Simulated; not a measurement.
MgCl₂ built on the fluorite prototype, relaxed with r2SCAN, was run in a PAW code under altered settings. All numbers are computed, without spin polarisation but where a row says otherwise.

```
CELL_PARAMETERS angstrom
0.00000 3.16640 3.16640
3.16640 0.00000 3.16640
3.16640 3.16640 0.00000
ATOMIC_POSITIONS crystal
Mg 0.00000 0.00000 0.00000
Cl 0.25000 0.25000 0.25000
Cl 0.75000 0.75000 0.75000
```

The base run's other keys:
```yaml
kpoints:
  mp_grid: { grid: [4, 4, 4] }
hamiltonian:
  xc: hse06
scf:
  occupations: { method: fixed }
  n_extra_bands: 4
```

It takes 10 iterations with 1243 plane waves at 420 eV and 8 k points, and leaves a mean stress of -0.16 GPa. The gap over this mesh is 4.594 eV. It ran on 4 threads of Arm Neoverse N1 (shared host).

Outcomes, with energy and stress as changes against the base:

| setting | outcome | ΔF (meV/atom) | Δ mean stress (GPa) | gap on the mesh (eV) | iterations | wall time |
| --- | --- | --- | --- | --- | --- | --- |
| PBE hybrid, exx coeff 0.2, omega 0.2078 1/Å | converged | – | +0.2 | 4.334 | 10 | 7.1 s |
| scf.exx.ecutfock_ratio: 4 | converged | 0.0 | 0.0 | 4.594 | 10 | 7.5 s |
| PBE hybrid, exx coeff 0.15, unscreened | converged | – | +0.4 | 4.511 | 9 | 6.8 s |
| hamiltonian.xc: hf | converged | – | +3.6 | 11.813 | 17 | 9 s |
| PBE hybrid, exx coeff 1.5, omega 0.3 1/Å | refused | – | – | – | – | 0.04 s |
| scf.occupations: fermi_dirac 0.5 | converged | -1.4 | 0.0 | 4.593 | 15 | 7.6 s |

A dash marks a value that wasn't obtained or can't be compared. Stress is positive in compression. The base took 7.2 s.

- PBE hybrid, exx coeff 0.2, omega 0.2078 1/Å. That is 20 % exact exchange, screened with ω = 0.2078 1/Å, against HSE06's 25 % screened at 0.208 1/Å. The mean stress moves by +0.2 GPa and the gap on the mesh by -0.259 eV (to 4.334). Totals of different functionals aren't comparable.
- PBE hybrid, exx coeff 0.15, unscreened. That is 15 % exact exchange, at all ranges, against HSE06's 25 % screened at 0.208 1/Å. The mean stress moves by +0.4 GPa and the gap on the mesh by -0.083 eV (to 4.511). Totals of different functionals aren't comparable.
- hamiltonian.xc: hf. The mean stress moves by +3.6 GPa and the gap on the mesh by +7.220 eV (to 11.813). It's another functional on the same cell, so totals aren't comparable.
- PBE hybrid, exx coeff 1.5, omega 0.3 1/Å. It is rejected at once. Error: invalid value for `hamiltonian.xc.exx.coeff`: must be finite and in (0, 1]; got 1.5
- scf.occupations: fermi_dirac 0.5. The free energy moves by -1.4 meV an atom, the mean stress by 0.0 GPa and the gap on the mesh by -0.001 eV (to 4.593). The term −TS is -9.7 meV an atom. The width begins to be felt.

Within 1 meV an atom, 0.1 GPa and 0.005 eV of the base stay: scf.exx.ecutfock_ratio: 4.

The program warns that its thresholds are loose for a hybrid's stress.

The meshes of the hybrids are coarse, so their gaps aren't converged to the digits shown.
